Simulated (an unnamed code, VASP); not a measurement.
## Ag3As in two plane-wave programs

Aim: how closely do two programs agree when they are given the same cell, functional and k mesh? The cell is generated by rule, not measured, and may not be a known phase. The cell is taken from a series of runs on this material, whose earlier steps may have relaxed, scaled, displaced or heated it; both programs get it as it stands.

Main program and level: unnamed code; plane waves, with VASP 6.6.1 beside it; PBE.

The structure was built from a prototype and need not be the compound's stable phase.

**1. Set-up**

Symmetry: P4mm, No. 99, tetragonal system. The conventional cell has a = 4.895 Å, b = 4.895 Å, c = 5.029 Å, α = 90.00°, β = 90.00°, γ = 90.00°. As has 6 Ag at 2.51 to 2.54 Å nearest. Ag has 2 As at 2.54 Å nearest. Nearest to Ag lie 2 As at 2.51 to 2.52 Å. Farther neighbours are not listed.

Structure file:

```cif
data_structure
_symmetry_space_group_name_H-M 'P4mm'
_symmetry_Int_Tables_number 99
_cell_length_a 4.8948
_cell_length_b 4.8948
_cell_length_c 5.0290
_cell_angle_alpha 90.000
_cell_angle_beta 90.000
_cell_angle_gamma 90.000
_cell_volume 120.49
loop_
_atom_site_label
_atom_site_type_symbol
_atom_site_symmetry_multiplicity
_atom_site_Wyckoff_symbol
_atom_site_fract_x
_atom_site_fract_y
_atom_site_fract_z
_atom_site_occupancy
As1 As 1 a 0.00000 0.00000 0.07096 1
Ag1 Ag 2 c 0.50000 0.00000 0.93940 1
Ag2 Ag 1 a 0.00000 0.00000 0.56977 1
```

**2. VASP: zone-centre phonons, PBE**

Second derivatives magnify differences that forces hide, and they need a tight electronic threshold.

Lines of VASP's logs that name or quote its potential files are left out.

Contents of INCAR:

```
SYSTEM = Ag3As
PREC = Accurate
ENCUT = 500
EDIFF = 1E-08
NELM = 120
ISMEAR = 0
SIGMA = 0.01
LREAL = .FALSE.
ALGO = Normal
GGA = PE
NBANDS = 25
LASPH = .TRUE.
LORBIT = 11
LWAVE = .FALSE.
LCHARG = .FALSE.
ISIF = 2
IBRION = 8
LEPSILON = .TRUE.
GGA_COMPAT = .FALSE.
EFERMI = MIDGAP
KPAR = 2
```

Contents of POSCAR:

```
Ag3As
1.0
    4.8948230176      0.0000000000      0.0000000000
    0.0000000000      4.8948230176      0.0000000000
    0.0000000000      0.0000000000      5.0290466983
As Ag
1 3
Direct
    0.0000000000      0.0000000000      0.0709623180
    0.5000000000      0.0000000000      0.9394021409
    0.0000000000      0.0000000000      0.5697686735
    0.0000000000      0.5000000000      0.9394021409
```

Contents of KPOINTS:

```
Automatic mesh
0
Gamma
6 6 6
0 0 0
```

The projector-augmented-wave data sets are As and Ag (PBE family, release 64).

Launch:

```bash
$ mpirun -np 2 vasp_std
```

Numbers of over 12 decimals in the logs are rounded to 6 here.

Log:

```text
[banner, memory and clock lines left out]
running    2 mpi-ranks, on    1 nodes
 distrk:  each k-point on    1 cores,    2 groups
 distr:  one band on    1 cores,    1 groups

 POSCAR found type information on POSCAR AsAg
 POSCAR found :  2 types and       4 ions
 LDA part: xc-table for (Slater+PW92), standard interpolation
 POSCAR, INCAR and KPOINTS ok, starting setup
 FFT: planning ... GRIDC
 FFT: planning ... GRID_SOFT
 FFT: planning ... GRID
 WAVECAR not read
 entering main loop
       N       E                     dE             d eps       ncg     rms          rms(c)
DAV:   1     0.201679712201E+03    0.20168E+03   -0.17459E+04  2000   0.131E+03
DAV:   2    -0.611883048380E+01   -0.20780E+03   -0.19977E+03  2104   0.272E+02
DAV:   3    -0.127096156566E+02   -0.65908E+01   -0.65389E+01  2388   0.472E+01
DAV:   4    -0.127685011323E+02   -0.58885E-01   -0.58849E-01  2234   0.464E+00
DAV:   5    -0.127691913907E+02   -0.69026E-03   -0.69022E-03  2411   0.520E-01    0.797E+00
DAV:   6    -0.119131472428E+02    0.85604E+00   -0.31189E+00  2160   0.158E+01    0.550E+00
DAV:   7    -0.119026141101E+02    0.10533E-01   -0.37918E-01  2083   0.289E+00    0.288E+00
DAV:   8    -0.118925173804E+02    0.10097E-01   -0.12181E-02  2267   0.695E-01    0.495E-01
DAV:   9    -0.118924533591E+02    0.64021E-04   -0.23206E-03  2140   0.392E-01    0.108E-01
DAV:  10    -0.118929109878E+02   -0.45763E-03   -0.39285E-04  2099   0.987E-02    0.363E-02
DAV:  11    -0.118930224385E+02   -0.11145E-03   -0.77936E-05  2191   0.451E-02    0.917E-03
DAV:  12    -0.118930478615E+02   -0.25423E-04   -0.23788E-05  2095   0.241E-02    0.562E-03
DAV:  13    -0.118930541601E+02   -0.62987E-05   -0.47414E-06  2164   0.101E-02    0.356E-03
DAV:  14    -0.118930552270E+02   -0.10668E-05   -0.11449E-06  2097   0.496E-03    0.626E-04
DAV:  15    -0.118930552700E+02   -0.43061E-07   -0.65637E-08  2153   0.127E-03    0.317E-04
DAV:  16    -0.118930553129E+02   -0.42920E-07   -0.15019E-08  1591   0.634E-04    0.526E-05
DAV:  17    -0.118930553159E+02   -0.29900E-08   -0.58944E-10  1407   0.147E-04
   1 F= -.11893055E+02 E0= -.11893055E+02  d E =-.163273-162
 Linear response reoptimize wavefunctions to high precision
DAV:   1    -0.118930553156E+02    0.33970E-09   -0.18239E-10  1346   0.754E-05
DAV:   2    -0.118930553157E+02   -0.77307E-10   -0.17531E-11  1084   0.235E-05
 Linear response G [H, r] |phi>, progress :
  Direction:   1
       N       E                     dE             d eps       ncg     rms
RMM:   1    -0.165334485311E+03   -0.16533E+03   -0.37445E+01  4058   0.818E+01
RMM:   2    -0.157045045134E+03    0.82894E+01   -0.65890E+00  3113   0.134E+01
RMM:   3    -0.157042309200E+03    0.27359E-02   -0.78345E-02  3252   0.145E+00
RMM:   4    -0.157045042258E+03   -0.27331E-02    0.15297E-02  3316   0.222E-01
RMM:   5    -0.157046415462E+03   -0.13732E-02    0.42308E-03  3358   0.450E-02
RMM:   6    -0.157046756736E+03   -0.34127E-03    0.94499E-04  3450   0.104E-02
RMM:   7    -0.157046829944E+03   -0.73208E-04    0.24385E-04  3437   0.342E-03
RMM:   8    -0.157046849063E+03   -0.19119E-04    0.26016E-04  3211   0.192E-03
RMM:   9    -0.157046845329E+03    0.37342E-05    0.26808E-04  2460   0.160E-03
RMM:  10    -0.157046849587E+03   -0.42578E-05    0.23003E-04  2058   0.154E-03
RMM:  11    -0.157046847606E+03    0.19809E-05    0.30646E-04  1854   0.152E-03
RMM:  12    -0.157046849135E+03   -0.15290E-05    0.28797E-04  1685   0.152E-03
 Linear response G [H, r] |phi>, progress :
  Direction:   2
       N       E                     dE             d eps       ncg     rms
RMM:   1    -0.160120505600E+03   -0.16012E+03    0.96419E+00  4141   0.826E+01
RMM:   2    -0.162378248732E+03   -0.22577E+01   -0.87067E+00  3118   0.147E+01
RMM:   3    -0.162438765766E+03   -0.60517E-01   -0.21098E-01  3204   0.161E+00
RMM:   4    -0.162440554906E+03   -0.17891E-02   -0.42341E-03  3269   0.244E-01
RMM:   5    -0.162440621779E+03   -0.66873E-04   -0.76402E-05  3343   0.479E-02
RMM:   6    -0.162440624155E+03   -0.23761E-05    0.11130E-04  3442   0.108E-02
RMM:   7    -0.162440634153E+03   -0.99973E-05   -0.15951E-04  3428   0.365E-03
RMM:   8    -0.162440639626E+03   -0.54733E-05   -0.26596E-04  3125   0.219E-03
RMM:   9    -0.162440636047E+03    0.35787E-05   -0.22929E-04  2407   0.191E-03
RMM:  10    -0.162440636501E+03   -0.45383E-06   -0.29652E-04  1999   0.185E-03
RMM:  11    -0.162440636744E+03   -0.24305E-06   -0.21997E-04  1824   0.184E-03
RMM:  12    -0.162440636546E+03    0.19837E-06   -0.31206E-04  1671   0.184E-03
 Linear response G [H, r] |phi>, progress :
  Direction:   3
       N       E                     dE             d eps       ncg     rms
RMM:   1    -0.160794923299E+03   -0.16079E+03   -0.96851E-01  3997   0.822E+01
RMM:   2    -0.159298646232E+03    0.14963E+01   -0.77056E+00  3128   0.138E+01
RMM:   3    -0.159333146755E+03   -0.34501E-01   -0.16868E-01  3195   0.154E+00
[...]
RMM:   6    -0.479315825122E-01   -0.57487E-05   -0.16320E-07  6495   0.193E-03    0.766E-04
RMM:   7    -0.479321255276E-01   -0.54302E-06   -0.10287E-07  6469   0.976E-04    0.142E-04
RMM:   8    -0.479319774145E-01    0.14811E-06    0.26547E-08  6561   0.193E-04    0.204E-05
RMM:   9    -0.479319362144E-01    0.41200E-07    0.16609E-09  6578   0.349E-05    0.971E-06
[...]
RMM:  11    -0.303147772276E+00   -0.33610E-07   -0.10286E-09  6107   0.140E-05    0.130E-06
RMM:  12    -0.303147779870E+00   -0.75939E-08   -0.24108E-09  5373   0.116E-05    0.462E-07
 first order change of Fermi-energy   0.31014E-04
 force on displaced ion       2 direction 1 :  -9.232   0.000   0.001
 Born effective charge ion    2 direction 1 :   1.055   0.000   0.000
 Linear response progress:
  Degree of freedom:   4/  7
       N       E                     dE             d eps       ncg     rms          rms(c)
RMM:   1    -0.307157765829E+00   -0.30716E+00   -0.21781E-01  6632   0.324E+00
RMM:   2    -0.306327736766E+00    0.83003E-03   -0.24822E-03  6008   0.329E-01    0.691E-02
RMM:   3    -0.306183741177E+00    0.14400E-03   -0.10868E-04  6086   0.593E-02    0.391E-02
RMM:   4    -0.306163293299E+00    0.20448E-04   -0.13086E-04  6166   0.614E-02    0.765E-03
RMM:   5    -0.306160872936E+00    0.24204E-05   -0.69997E-06  6117   0.131E-02    0.314E-03
RMM:   6    -0.306143787433E+00    0.17086E-04   -0.99357E-07  6271   0.542E-03    0.108E-03
RMM:   7    -0.306129895657E+00    0.13892E-04   -0.68146E-08  6296   0.137E-03    0.268E-04
RMM:   8    -0.306122141056E+00    0.77546E-05   -0.12002E-08  6387   0.567E-04    0.126E-04
RMM:   9    -0.306123118581E+00   -0.97753E-06   -0.72936E-10  6303   0.136E-04    0.511E-05
RMM:  10    -0.306124202394E+00   -0.10838E-05   -0.69278E-10  6428   0.845E-05    0.782E-06
RMM:  11    -0.306124094043E+00    0.10835E-06   -0.13238E-09  6591   0.205E-05    0.472E-06
RMM:  12    -0.306124065187E+00    0.28856E-07   -0.50019E-09  6401   0.145E-05    0.760E-07
RMM:  13    -0.306124046420E+00    0.18768E-07   -0.33669E-09  5795   0.909E-06    0.518E-07
RMM:  14    -0.306124051577E+00   -0.51575E-08   -0.14128E-09  2844   0.748E-06    0.167E-07
 first order change of Fermi-energy  -0.81000E-04
 force on displaced ion       2 direction 2 :   0.000   0.327   0.000
 Born effective charge ion    2 direction 2 :   0.000   0.009   0.000
 Linear response progress:
  Degree of freedom:   5/  7
       N       E                     dE             d eps       ncg     rms          rms(c)
RMM:   1    -0.307224028919E+00   -0.30722E+00   -0.22138E-01  5295   0.323E+00
RMM:   2    -0.305926504579E+00    0.12975E-02   -0.25242E-03  4804   0.334E-01    0.678E-02
RMM:   3    -0.305761400817E+00    0.16510E-03   -0.11821E-04  4930   0.637E-02    0.425E-02
RMM:   4    -0.305703632668E+00    0.57768E-04   -0.93734E-05  4959   0.522E-02    0.112E-02
RMM:   5    -0.305697112743E+00    0.65199E-05   -0.19155E-06  5144   0.878E-03    0.546E-03
RMM:   6    -0.305678279526E+00    0.18833E-04   -0.64831E-07  4589   0.420E-03    0.782E-04
RMM:   7    -0.305665602524E+00    0.12677E-04   -0.27986E-08  5169   0.101E-03    0.365E-04
RMM:   8    -0.305658269473E+00    0.73331E-05   -0.50808E-09  5135   0.316E-04    0.801E-05
RMM:   9    -0.305656509460E+00    0.17600E-05   -0.18093E-09  5156   0.156E-04    0.402E-05
RMM:  10    -0.305656936407E+00   -0.42695E-06   -0.58406E-11  5111   0.598E-05    0.107E-05
RMM:  11    -0.305657090871E+00   -0.15446E-06   -0.73585E-10  5112   0.297E-05    0.285E-06
RMM:  12    -0.305657073707E+00    0.17164E-07   -0.11287E-09  4831   0.108E-05    0.160E-06
RMM:  13    -0.305657079390E+00   -0.56831E-08    0.54318E-10  4277   0.958E-06    0.550E-07
 first order change of Fermi-energy   0.15783E+00
 force on displaced ion       2 direction 3 :   0.000   0.000  -1.201
 Born effective charge ion    2 direction 3 :   0.000   0.000  -0.252
 Linear response progress:
  Degree of freedom:   6/  7
       N       E                     dE             d eps       ncg     rms          rms(c)
RMM:   1    -0.306990713041E+00   -0.30699E+00   -0.21802E-01  6689   0.324E+00
RMM:   2    -0.305938743043E+00    0.10520E-02   -0.25838E-03  6006   0.335E-01    0.680E-02
RMM:   3    -0.305853096354E+00    0.85647E-04   -0.83822E-05  6185   0.548E-02    0.393E-02
RMM:   4    -0.305873290228E+00   -0.20194E-04   -0.11596E-04  6192   0.591E-02    0.715E-03
RMM:   5    -0.305863980344E+00    0.93099E-05   -0.76482E-06  6143   0.141E-02    0.331E-03
RMM:   6    -0.305853156065E+00    0.10824E-04   -0.12248E-06  6221   0.572E-03    0.105E-03
RMM:   7    -0.305838875369E+00    0.14281E-04   -0.50431E-08  6355   0.136E-03    0.252E-04
RMM:   8    -0.305832541195E+00    0.63342E-05    0.34152E-09  6463   0.438E-04    0.668E-05
RMM:   9    -0.305833112031E+00   -0.57084E-06   -0.58853E-10  6593   0.688E-05    0.366E-05
RMM:  10    -0.305833749666E+00   -0.63763E-06   -0.10176E-09  6391   0.569E-05    0.401E-06
RMM:  11    -0.305833818160E+00   -0.68494E-07   -0.17193E-09  6617   0.182E-05    0.248E-06
RMM:  12    -0.305833808788E+00    0.93720E-08   -0.42752E-09  5924   0.107E-05    0.951E-07
 first order change of Fermi-energy  -0.34983E-04
 force on displaced ion       3 direction 1 :  -0.006   0.000   0.000
 Born effective charge ion    3 direction 1 :  -0.053   0.000   0.000
 Linear response progress:
  Degree of freedom:   7/  7
       N       E                     dE             d eps       ncg     rms          rms(c)
RMM:   1    -0.307964610069E+00   -0.30796E+00   -0.22598E-01  3302   0.328E+00
RMM:   2    -0.303467667625E+00    0.44969E-02   -0.33746E-03  3014   0.344E-01    0.712E-02
RMM:   3    -0.303573336995E+00   -0.10567E-03   -0.73067E-05  3144   0.533E-02    0.467E-02
RMM:   4    -0.303701850783E+00   -0.12851E-03   -0.96845E-06  3174   0.197E-02    0.127E-02
RMM:   5    -0.303755307513E+00   -0.53457E-04   -0.10501E-06  3225   0.666E-03    0.173E-03
RMM:   6    -0.303759499908E+00   -0.41924E-05   -0.95908E-08  3253   0.168E-03    0.584E-04
RMM:   7    -0.303760018611E+00   -0.51870E-06   -0.11945E-08  3235   0.659E-04    0.159E-04
RMM:   8    -0.303758965087E+00    0.10535E-05    0.29615E-10  3228   0.189E-04    0.620E-05
RMM:   9    -0.303758294195E+00    0.67089E-06    0.36737E-10  3211   0.875E-05    0.135E-05
RMM:  10    -0.303758220396E+00    0.73799E-07    0.79281E-10  3260   0.336E-05    0.485E-06
RMM:  11    -0.303758235260E+00   -0.14864E-07    0.11705E-09  3226   0.185E-05    0.200E-06
RMM:  12    -0.303758253499E+00   -0.18240E-07   -0.78201E-10  2960   0.123E-05    0.755E-07
RMM:  13    -0.303758256724E+00   -0.32241E-08   -0.59410E-10  2343   0.103E-05    0.205E-07
 first order change of Fermi-energy   0.11177E+00
 force on displaced ion       3 direction 3 :  -0.000   0.000 -10.279
 Born effective charge ion    3 direction 3 :   0.000   0.000   1.364
 Born effective charges drift removed
 Linear response finished
```

Hardware: 2 MPI ranks of AMD EPYC 9R45 (Zen 5), shared host.

(Continued in part 2 of 3.)

[Lines on the potential files, build, host, timing and source positions are cut from VASP's logs without a mark.]

[Logs are printed without paths, hosts, clocks, repeated set-up lines and the standing remarks that a program may print on its own settings, such as how far it seeks lower states.]

[Hosts, paths, dates, database ids (printed as entryN), source tags and the programs' standing remarks are cut or masked in the printed files.]

[VASP runs that did not converge can be left out without a line of their own.]
